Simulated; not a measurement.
A first try at a ranking of structure types by relaxed energy of LaH3 on several prototypes, using the program's Python interface.

Script `lah3.py`:
```python
# -*- coding: utf-8 -*-
import warnings

import dft as az
import numpy as np
import spglib


def cu3au(a_site, b_site, a):
    return (
        az.Lattice.cubic(a)
        .space_group(221)
        .atom(a_site, [0, 0, 0])
        .atom(b_site, [0, 0.5, 0.5])
    )


def fe3al(A, B, a):
    return (
        az.Lattice.fcc(a)
        .space_group(0)
        .atom(A, [0, 0, 0])
        .atom(B, [0.5, 0.5, 0.5])
        .atom(B, [0.25, 0.25, 0.25])
        .primitive()
    )


def reo3(a_site, b_site, a):
    return (
        az.Lattice.cubic(a)
        .space_group(221)
        .atom(a_site, [0, 0, 0])
        .atom(b_site, [0.5, 0, 0])
    )


def compute(name, crystal, relax=True):
    calc = crystal.calculation()
    calc = calc.functional('PBEsol')
    calc = calc.scf(tolerance=1e-10)
    calc = calc.basis(21 * az.Ha)
    calc = calc.kpoints(spacing=0.14)
    calc = calc.occupations('fermi_dirac', width=0.05)
    calc = calc.stress()
    calc = calc.band_table()
    if relax:
        calc = calc.relax(force_tolerance=0.01, max_steps=30, cell=True)
    return calc.run()

def bulk_modulus(name, outcome, step=0.015):
    # B = -V dP/dV from the pressures of two uniformly scaled cells, atoms held at their fractions
    pressure = []
    for factor in (1 - step, 1.0, 1 + step):
        cell = az.Crystal(lattice=az.Lattice.of(outcome.lattice.cell_ang * factor ** (1 / 3)))
        for site in outcome.report['lattice']['sites']:
            cell = cell.atom(site['symbol'], site['position_frac'])
        pressure.append(np.trace(compute(name, cell, relax=False).report['stress_gpa']) / 3)
    slope, bend = (pressure[0] - pressure[2]) / (2 * step), abs(pressure[0] + pressure[2] - 2 * pressure[1])
    # a jump of mesh or basis between the cells shows as a kink: no modulus then
    return float(slope) if bend < 12 * step**2 * abs(slope) + 0.15 and abs(pressure[1]) < 1.5 else float('nan')

def relaxed_twice(name, crystal):
    # the second pass draws mesh and plane waves anew for the relaxed cell
    first = compute(name, crystal)
    again = az.Crystal(lattice=az.Lattice.of(first.lattice.cell_ang))
    for site in first.report['lattice']['sites']:
        again = again.atom(site['symbol'], site['position_frac'])
    return compute(name, again)


def space_group(outcome):
    sites = outcome.report['lattice']['sites']
    kinds = sorted({site['symbol'] for site in sites})
    cell = (outcome.lattice.cell_ang, [site['position_frac'] for site in sites], [kinds.index(site['symbol']) for site in sites])
    return spglib.get_spacegroup(cell, symprec=0.01)


def pressure_gpa(outcome):
    return float(np.trace(outcome.report['stress_gpa']) / 3)


def main():
    warnings.simplefilter('ignore')

    phases = {}
    phases['Cu3Au'] = cu3au('La', 'H', 3.51)
    phases['Fe3Al'] = fe3al('La', 'H', 5.57)
    phases['ReO3'] = reo3('La', 'H', 3.83)

    done = {}
    for name, crystal in phases.items():
        try:
            done[name] = relaxed_twice(name, crystal)
        except az.NonConvergedError as error:
            print(name, 'did not converge:', str(error)[:120])

    energy = {name: o.report['energy_sigma0_ev'] / len(o.lattice.sites) for name, o in done.items()}
    lowest = min(energy.values())
    rows = [(name, len(o.lattice.sites), 1000 * (energy[name] - lowest), space_group(o), pressure_gpa(o), bulk_modulus(name, o)) for name, o in done.items()]
    rows.sort(key=lambda row: row[2])
    print('     phase       atoms  dE (meV/atom)  space group     P (GPa)     B (GPa)')
    for row in rows:
        print(f'{str(row[0]):>10}  {row[1]:10d}  {row[2]:13.1f}  {str(row[3]):>11}  {row[4]:10.2f}  {row[5]:10.0f}')


if __name__ == '__main__':
    main()
```

Output of `python lah3.py`:
```text
Traceback (most recent call last):
  File "lah3.py", line 108, in <module>
    main()
    ~~~~^^
  File "lah3.py", line 88, in main
    phases['Fe3Al'] = fe3al('La', 'H', 5.57)
                      ~~~~~^^^^^^^^^^^^^^^^^
  File "lah3.py", line 21, in fe3al
    .space_group(0)
     ~~~~~~~~~~~^^^
  ...
dft.errors.InputError: .space_group(0): the space groups are numbered 1 to 230, got 0  [crystal.space_group]
```
(Library frames cut from the traceback.)

What is wrong, and how is it mended?

The fault: space groups are numbered 1 to 230. Mended:

```diff
--- before
+++ after
@@ -20,3 +20,3 @@
         az.Lattice.fcc(a)
-        .space_group(0)
+        .space_group(225)
         .atom(A, [0, 0, 0])
```

After the fix:

```console
$ python lah3.py
     phase       atoms  dE (meV/atom)  space group     P (GPa)     B (GPa)
     Fe3Al           4            0.0  Fm-3m (225)        0.02          85
     Cu3Au           4          161.9  Pm-3m (221)        0.00          71
      ReO3           4          579.8  Pm-3m (221)        0.00          29
```

Notes:
- Pressure is positive in compression.
- The cells are built on prototypes, so most aren't the phase found in nature. Rows bear the name of their start, and a relaxation keeps or raises the symmetry. Differences under 10 to 15 meV an atom lie within the error of mesh and functional.
- Wall time of the script: 2.2 min on 1 thread of Intel(R) Xeon(R) Platinum 8488C (Sapphire Rapids), on a shared host, peak memory 0.64 GiB.
